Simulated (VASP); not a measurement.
# MoS₂: relaxation of the cell

MoS₂, P6_3/mmc (no. 194), 6 atoms in the cell. RPBE; PAW potentials Mo_sv, S (PBE set).

What the run is for: cell; Relaxation passes: 3.

## Input

INCAR.step1:
```
SYSTEM = MoS2
  GGA = RP
  ISMEAR = 0
  SIGMA = 0.03
  LWAVE = .False.
  LCHARG = .False.
  NSW = 80
  PREC = Accurate
  LASPH = .True.
  LREAL = .False.
  ALGO = Normal
  EDIFF = 1E-7
  NELM = 120
  GGA_COMPAT = .False.
  IBRION = 2
  ISIF = 3
  EDIFFG = -0.002
  NELMIN = 4
  ENCUT = 690
  EFERMI = MIDGAP
  KPAR = 4
  POTIM = 0.5
```

INCAR.step4, as INCAR.step1 but for:
```
- NSW = 80
- IBRION = 2
- ISIF = 3
- EDIFFG = -0.002
- NELMIN = 4
- POTIM = 0.5
+ ISIF = 2
```

KPOINTS:
```
Automatic mesh
0
Gamma
  10 10 3
  0 0 0
```

POSCAR.step1:
```
MoS2
1.0
    3.1690000000      0.0000000000      0.0000000000
   -1.5845000000      2.7444345046      0.0000000000
    0.0000000000      0.0000000000     12.3240000000
Mo S
2 4
Direct
    0.6666666667      0.3333333333      0.7500000000
    0.3333333333      0.6666666667      0.2500000000
    0.6666666667      0.3333333333      0.3770000000
    0.3333333333      0.6666666667      0.8770000000
    0.6666666667      0.3333333333      0.1230000000
    0.3333333333      0.6666666667      0.6230000000
```

Commands (each step's output is kept before the next begins):
```
cat potpaw_PBE.64/Mo_sv/POTCAR potpaw_PBE.64/S/POTCAR > POTCAR
cp INCAR.step1 INCAR
cp POSCAR.step1 POSCAR
mpirun -np 4 vasp_std > vasp.out
cp CONTCAR POSCAR
mpirun -np 4 vasp_std > vasp.out
cp CONTCAR POSCAR
mpirun -np 4 vasp_std > vasp.out
cp CONTCAR POSCAR
cp INCAR.step4 INCAR
mpirun -np 4 vasp_std > vasp.out
```

## Result

- Volume (A^3): 144.482
- Pressure left (GPa): 0.01
- Ionic steps: 70
- SCF steps in all: 694

Ionic steps, some left out, the passes one after another, each with its plane waves set up anew:

| Energy (eV) | Largest force (eV/A) | Volume (A^3/atom) | Pressure (GPa) | SCF steps |
|---|---|---|---|---|
| -41.00476 | 0.0257 | 17.8639 | 4.49 | 17 |
| -41.05180 | 0.5087 | 18.4435 | -0.08 | 11 |
| -41.10521 | 0.0432 | 19.0444 | -0.03 | 12 |
| -41.19759 | 0.0368 | 19.6730 | 0.30 | 13 |
| -41.18627 | 0.5974 | 22.2913 | 5.68 | 15 |
| -41.26780 | 0.2677 | 21.6477 | 3.00 | 11 |
| -41.29098 | 0.1374 | 22.4809 | 0.69 | 8 |
| -41.30278 | 0.0749 | 22.6255 | 0.23 | 11 |
| -41.30502 | 0.0323 | 22.7225 | -0.07 | 11 |
| -41.30508 | 0.0202 | 22.7094 | 0.01 | 8 |
| -41.31971 | 0.0121 | 23.9141 | -0.08 | 10 |
| -41.31978 | 0.0072 | 23.9749 | 0.02 | 10 |
| -41.31978 | 0.0084 | 23.9790 | 0.03 | 8 |
| -41.31978 | 0.0101 | 23.9843 | 0.04 | 8 |
| -41.31978 | 0.0094 | 23.9816 | 0.03 | 7 |
| -41.31978 | 0.0084 | 23.9911 | 0.03 | 8 |
| -41.31980 | 0.0062 | 24.0197 | 0.03 | 10 |
| -41.31981 | 0.0015 | 24.0768 | 0.02 | 10 |
| -41.31981 | 0.0010 | 24.0803 | 0.00 | 8 |
| -41.32026 | 0.0011 | 24.0803 | 0.01 | 17 |

The volume after each pass is 23.5232, 24.0803, 24.0803 A^3/atom.

Limits: The layers (or molecules) are held by dispersion, which RPBE lacks or has only in part, so their distance isn't the crystal's.

VASP 6.6.1 took 1460 s on 4 cores (Intel Xeon 6975P-C (Granite Rapids)), a shared host.
